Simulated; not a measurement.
**Structure search: one BaHfRe₃B candidate**

These are results of an electronic-structure code, DFT PBE, scalar-relativistic, plane waves, PAW, not measurements. Cutoff 420 eV, Gaussian smearing, Γ-centred meshes. Cell and atoms relax first on a coarse mesh, the cell is then made exact in the group found at 0.06 to 0.08 Å, and last on a converged mesh; the steps can't lower the symmetry of their start. No spin polarisation.

The cell of BaHfRe₃B is invented: species swapped into a database cell of LaAlCuNi3 (P2/m, No. 10), with Ba on the La sites, Hf on the Al sites, B on the Cu sites and Re on the Ni sites. Its size is a rough estimate.

Space group P2/m (No. 10). a = 5.467 Å, b = 4.427 Å, c = 5.557 Å, α = 90.00°, β = 118.54°, γ = 90.00°
| atom | site | symmetry | x | y | z |
| --- | --- | --- | --- | --- | --- |
| Ba | 1g | 2/m | 0.5000 | 0.0000 | 0.5000 |
| Hf | 1b | 2/m | 0.0000 | 0.5000 | 0.0000 |
| Re | 2m | m | 0.1677 | 0.0000 | 0.8373 |
| Re | 1e | 2/m | 0.5000 | 0.5000 | 0.0000 |
| B | 1f | 2/m | 0.0000 | 0.5000 | 0.5000 |

Energies over the elements count from the elements' standard structures at the same level, with no fitted energy shifts.

Question: Describe the relaxed structure.

Answer: The symmetry stays P2/m (No. 10). The volume per atom shrinks by 1.0 %, from 19.7 to 19.5 Å³. The shortest distance goes from 2.71 Å (Hf–Re) to 2.16 Å (Re–B). Conventional cell: a = 5.976 Å, b = 3.078 Å, c = 6.941 Å, β = 113.6°. Ba is surrounded by 2 Ba at 3.08 Å, 2 Re at 3.11 Å, 4 B at 3.36 Å, 2 Re at 3.57 Å, 4 Re at 3.80 Å and 4 Hf at 3.88 Å; around Hf lie 4 Re at 2.82 Å, 2 Re at 2.99 Å, 2 Hf at 3.08 Å, 2 B at 3.47 Å and 4 Ba at 3.88 Å; Re on a site of symmetry m is surrounded by 2 B at 2.16 Å, 2 Re at 2.65 Å, 2 Hf at 2.82 Å, 3 Re at 3.02–3.08 Å, 1 Ba at 3.11 Å and 1 Ba at 3.57 Å; Re on a site of symmetry 2/m has 4 Re at 2.65 Å, 2 Hf at 2.99 Å, 2 Re at 3.08 Å, 2 B at 3.56 Å and 4 Ba at 3.80 Å; around B lie 4 Re at 2.16 Å, 2 B at 3.08 Å and 4 Ba at 3.36 Å.

```cif
data_structure
_symmetry_space_group_name_H-M 'P2/m'
_symmetry_Int_Tables_number 10
_cell_length_a 5.9765
_cell_length_b 3.0777
_cell_length_c 6.9410
_cell_angle_alpha 90.000
_cell_angle_beta 113.638
_cell_angle_gamma 90.000
_cell_volume 116.96
loop_
_atom_site_label
_atom_site_type_symbol
_atom_site_symmetry_multiplicity
_atom_site_Wyckoff_symbol
_atom_site_fract_x
_atom_site_fract_y
_atom_site_fract_z
_atom_site_occupancy
Ba1 Ba 1 g 0.50000 0.00000 0.50000 1
Hf1 Hf 1 b 0.00000 0.50000 0.00000 1
Re1 Re 2 m 0.15204 0.00000 0.73419 1
Re2 Re 1 e 0.50000 0.50000 0.00000 1
B1 B 1 f 0.00000 0.50000 0.50000 1
```

Question: How does it come out in energy, and is it a metal?

Answer: The energy over the elements is +0.31 eV/atom and the gap on the 6×10×6 mesh of the 6-atom cell is 0 eV (a metal).

It can't be a ground state, since the elements alone are lower.

The last run used Gaussian smearing of 0.10 eV. These runs have no spin–orbit coupling, which can matter for Hf and Re. Symmetry constrained the relaxation, so the result can be a saddle point.

Wall time of the runs with 6 atoms in the input, where recorded: PBE single point, 29 s; PBE cell relaxation (3 runs), 46 s to 8.5 min each. They ran on one thread of Intel Xeon 6975P-C (Granite Rapids). Launch command: `dft run input.yaml --threads 1 --pin off --max-ram 2560MiB --backend cpu --events-out ev --progress --plain --runs-dir out`. The times give a sense of scale, and aren't a controlled comparison. The hosts were shared, and the program was a development build.
